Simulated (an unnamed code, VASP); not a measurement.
# One calculation of BN, two programs

The input INCAR:

```
PREC = Accurate
ENCUT = 600
EDIFF = 1E-6
ISMEAR = 0
SIGMA = 0.1
LREAL = False
LASPH = True
NELM = 80
ALGO = Normal
ISIF = 3
LWAVE = False
LCHARG = False
GGA = PE
IBRION = 2
NSW = 90
EDIFFG = -0.04
```

KPOINTS

```
Automatic mesh
0
Gamma
  12 12 2
```

The input POSCAR:

```
BN
1.0
    2.4168338500      0.0000000000      0.0000000000
   -1.2084169300      2.0930395100      0.0000000000
    0.0000000000      0.0000000000      7.8933073800
B N
4 4
Direct
    0.0000000000      0.0000000000      0.0937500000
    0.0000000000      0.0000000000      0.5937500000
    0.3333333300      0.6666666700      0.3437500000
    0.6666666700      0.3333333300      0.8437500000
    0.0000000000      0.0000000000      0.4062500000
    0.0000000000      0.0000000000      0.9062500000
    0.3333333300      0.6666666700      0.1562500000
    0.6666666700      0.3333333300      0.6562500000
```

Input for the unnamed code:

```yaml
crystal:
  lattice:
    - [2.41683385, 0.0, 0.0]
    - [-1.20841693, 2.09303951, 0.0]
    - [0.0, 0.0, 7.89330738]
  atoms:
    - { symbol: B, position: [0.0, 0.0, 0.09375] }
    - { symbol: B, position: [0.0, 0.0, 0.59375] }
    - { symbol: B, position: [0.33333333, 0.66666667, 0.34375] }
    - { symbol: B, position: [0.66666667, 0.33333333, 0.84375] }
    - { symbol: "N", position: [0.0, 0.0, 0.40625] }
    - { symbol: "N", position: [0.0, 0.0, 0.90625] }
    - { symbol: "N", position: [0.33333333, 0.66666667, 0.15625] }
    - { symbol: "N", position: [0.66666667, 0.33333333, 0.65625] }
basis:
  ecutwfc: 420
kpoints:
  mp_grid: { grid: [12, 12, 2] }
hamiltonian:
  xc: pbe
scf:
  occupations: { method: gaussian, width: 0.1 }
  lower_state_search: "off"
output:
  forces: true
  stress: true
  eigenvalues: true
relax:
  adjacent_minimum: "off"
  f_tol: 0.04
  max_steps: 70
  cell: { stress_tol: 0.4 }
```

Alike in both runs: task relaxation of cell and atoms; functional PBE; k mesh 12 × 12 × 2; occupations gaussian, width 0.1 eV; no spin polarisation.

|  | VASP | unnamed code |
| --- | --- | --- |
| version | VASP 6.6.1 | unnamed code |
| potentials or method | VASP PAW PBE potentials, release 64 (B, N) | scalar-relativistic, plane waves, PAW |
| plane-wave cutoff (eV) | 600 | 420 |
| valence electrons in the cell | 32 | 32 |

The unnamed code gave:

* gap on the k mesh at the Fermi level, each at its own relaxed structure (eV): 5.51
* relaxed volume (Å³/atom): 5.96
* relaxed cell length with the largest relative difference (Å): 8.408
* energy change over the relaxation (meV/atom): -241

Which values does VASP return?

gap on the k mesh at the Fermi level, each at its own relaxed structure (eV): 5.50; relaxed volume (Å³/atom): 5.95; relaxed cell length with the largest relative difference (Å): 8.403; energy change over the relaxation (meV/atom): -243.

Caveats: the volume moved by over 15 % (VASP). A k mesh can miss the band edges.

Run times:

- unnamed code: 37 s of wall time on 1 thread of an Arm Neoverse V1, started by `dft run input.yaml --threads 1 --pin off --max-ram 2560MiB --backend cpu --events-out ev --progress --plain --runs-dir out`.

Each time is that of a single run on a shared host, so it is rough. The unnamed code's time covers its whole relaxation, of 8 steps. The unnamed code was a development build. These times show the scale of the cost.
